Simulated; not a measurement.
# What a trial cell of KAl₃ relaxes into

These are results of an electronic-structure code, DFT PBE, scalar-relativistic, plane waves, PAW, not measurements. Cutoff 420 eV, Γ-centred k mesh, Gaussian smearing, no spin polarisation in the final step.

KAl₃ was placed on the sites of a reported ReO3 cell (P6_322, No. 182), with K in place of Re, Al in place of O, at a guessed volume.

```xyz
8
Lattice="6.3144 0.0000 0.0000 -3.1572 5.4684 0.0000 0.0000 0.0000 5.8351" Properties=species:S:1:pos:R:3 pbc="T T T"
K     0.0000    3.6456    1.4588
K     3.1572    1.8228    4.3763
Al    2.1046    0.0000    0.0000
Al    1.0523    1.8226    2.9175
Al   -1.0523    1.8226    0.0000
Al    4.2098    0.0000    2.9175
Al    2.1049    3.6458    0.0000
Al   -2.1049    3.6458    2.9175
```

Steps on the 3×3×4 mesh (8 atoms). 12 of 17 steps are shown, and the free energy counts from the last. Trial steps that were taken back and renewals of the plane-wave basis can be among the rows.

| step | ΔF (meV/atom) | V (Å³/atom) | P (GPa) | largest force component (eV/Å) |
| --- | --- | --- | --- | --- |
| 1 | 1633.5 | 25.19 | 9.77 | 2.129 |
| 2 | 1254.6 | 26.81 | 5.47 | 1.920 |
| 4 | 665.4 | 28.24 | 2.70 | 1.374 |
| 5 | 467.1 | 29.00 | 4.06 | 0.534 |
| 7 | 209.2 | 30.42 | 0.93 | 0.006 |
| 8 | 121.7 | 30.00 | 0.66 | 0.479 |
| 10 | 48.0 | 29.64 | 1.05 | 0.226 |
| 11 | 123.6 | 29.99 | -1.54 | 0.795 |
| 13 | 37.7 | 30.61 | 0.00 | 0.014 |
| 14 | 9.0 | 30.61 | 0.67 | 0.060 |
| 16 | 0.5 | 32.76 | -0.02 | 0.012 |
| 17 | 0.0 | 32.76 | -0.01 | 0.013 |

Steps on the 6×6×8 mesh (8 atoms). 6 of 7 steps are shown, and the free energy counts from the last.

| step | ΔF (meV/atom) | V (Å³/atom) | P (GPa) | largest force component (eV/Å) |
| --- | --- | --- | --- | --- |
| 1 | 19.2 | 32.76 | 0.22 | 0.112 |
| 2 | 16.2 | 32.85 | -0.12 | 0.025 |
| 3 | 5.8 | 32.80 | -0.30 | 0.301 |
| 4 | 9.2 | 33.11 | -0.61 | 0.006 |
| 5 | 0.3 | 32.95 | -0.13 | 0.053 |
| 7 | 0.0 | 32.90 | 0.00 | 0.009 |

A final relaxation ran on a 6×6×8 mesh. The relaxed crystal, P6_322 (No. 182):

```cif
data_structure
_symmetry_space_group_name_H-M 'P6_322'
_symmetry_Int_Tables_number 182
_cell_length_a 8.1246
_cell_length_b 8.1246
_cell_length_c 4.6043
_cell_angle_alpha 90.000
_cell_angle_beta 90.000
_cell_angle_gamma 120.000
_cell_volume 263.21
loop_
_atom_site_label
_atom_site_type_symbol
_atom_site_symmetry_multiplicity
_atom_site_Wyckoff_symbol
_atom_site_fract_x
_atom_site_fract_y
_atom_site_fract_z
_atom_site_occupancy
K1 K 2 c 0.33333 0.66667 0.25000 1
Al1 Al 6 g 0.19374 0.00000 0.00000 1
```

- Volume per atom: 32.90 Å³
- Density: 1.51 g/cm³
- Energy over the elements: 0.28 eV/atom
- Gap on the 6×6×8 mesh: 0 eV (a metal)

Formation energies are uncorrected and refer to the elements' standard structures at the same level.

The final run used a 6×6×8 mesh on its 8-atom cell and 0.10 eV smearing. The k mesh leaves about 4 meV/atom of noise in metals.

Symmetry constrained the relaxation, so the result can be a saddle point.

Cost: 3 runs of about 3.5 core-minutes in all, on Arm Neoverse V2 (shared hosts).